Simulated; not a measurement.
## LiTlS2 in 9 trial structures

LiTlS2 was placed in 9 structures, borrowed from other compounds or built from prototypes, and relaxed with PBEsol and then r2SCAN+rVV10, symmetry kept. Energies are static, from a final single point; gaps are the least over its mesh and special points. Computed values alone, no measurements; non-magnetic cells, some hypothetical.

```csv
start,ends in,volume (Å³/atom),"energy, r2SCAN+rVV10 (meV/atom)","gap, r2SCAN+rVV10 (eV)",shaken (PBEsol)
ordering on zincblende (e),R3m,23.27,250,metal,falls 130 meV
ordering on wurtzite (d),P-3m1,23.19,82,0.36,returns (8 atoms)
ordering on zincblende (d),P-4m2,22.61,173,metal,falls 72 meV
ordering on wurtzite,Pmc2_1,23.33,0,1.36,returns (8 atoms)
ordering on wurtzite (b),P3m1,23.45,63,0.36,returns (8 atoms)
ordering on zincblende (c),R3m,23.40,63,0.40,returns (8 atoms)
ordering on zincblende,P-4m2,23.22,0,1.20,returns (8 atoms)
ordering on zincblende (b),Pmn2_1,23.36,57,0.97,returns (8 atoms)
ordering on wurtzite (c),Pmn2_1,23.38,65,0.70,returns (8 atoms)
```
Energies count from the lowest cell; the last column tells what a randomly displaced small cell does when relaxed without symmetry, which tests only the distortions that fit it.

The two lowest cells, from ordering on wurtzite and ordering on zincblende, differ by 0 meV an atom, too little for a functional to decide. Other structures, not tried here, could lie lower.

The cells shaken are PBEsol's, whose volumes can differ from those tabled by ten per cent. The falls are PBEsol's, in meV an atom on the shaken cell's own mesh; a cell that falls isn't a minimum, and its place in the table may change once it distorts.

The cells in order of energy (the first three):
- ordering on wurtzite: Pmc2_1, 23.33 Å³ an atom. Li is surrounded by 4 S at 2.40–2.43 Å; Tl is surrounded by 4 S at 2.53–2.54 Å; S is surrounded by 2 Li at 2.42–2.43 Å and 2 Tl at 2.54 Å; S is surrounded by 2 Li at 2.40 Å and 2 Tl at 2.53–2.54 Å.
- ordering on zincblende: P-4m2, 23.22 Å³ an atom. Li is surrounded by 4 S at 2.40 Å; S is surrounded by 2 Li at 2.40 Å and 2 Tl at 2.54 Å; Tl is surrounded by 4 S at 2.54 Å.
- ordering on zincblende (b): Pmn2_1, 23.36 Å³ an atom. Around Li lie 4 S at 2.37–2.50 Å; around S lie 3 Li at 2.37–2.40 Å and 1 Tl at 2.41 Å; around Tl lie 4 S at 2.41–2.62 Å; around S lie 1 Li at 2.50 Å and 3 Tl at 2.61–2.62 Å.

The lowest symmetric cell:
```yaml
crystal:
  lattice:
    - [4.05005, 0.00000, 0.00000]
    - [0.00000, 6.98389, 0.00000]
    - [0.00000, 0.00000, 6.59957]
  atoms:
    - { symbol: Li, position: [0.00000, 0.33144, 0.00160] }
    - { symbol: Tl, position: [0.50000, 0.83384, 0.99922] }
    - { symbol: Tl, position: [0.50000, 0.16616, 0.49922] }
    - { symbol: Li, position: [0.00000, 0.66856, 0.50160] }
    - { symbol: S, position: [0.00000, 0.34470, 0.63521] }
    - { symbol: S, position: [0.50000, 0.82001, 0.61397] }
    - { symbol: S, position: [0.50000, 0.17999, 0.11397] }
    - { symbol: S, position: [0.00000, 0.65530, 0.13521] }
```

Spin-orbit coupling is left out; in compounds of Pb, Bi, Tl or Hg it can lower a gap by up to about 1 eV, split its edges or invert the bands.

Wall times with 4 to 8 atoms in the input: r2SCAN+rVV10 single point (9 runs), 11 to 38 s each; PBEsol relaxation (18 runs), 10 s to 6.5 min each; r2SCAN+rVV10 relaxation (9 runs), 25 s to 1.8 min each. They ran on 2 to 4 threads of various AMD EPYC, Arm Neoverse and Intel Xeon processors. Launch command of the longest: `dft run input.yaml --threads 4 --pin off --max-ram 4608MiB --backend cpu --events-out ev --progress --plain --runs-dir out`. This isn't a like-for-like benchmark. The hosts were shared, so the times are rough. The program was a development build.
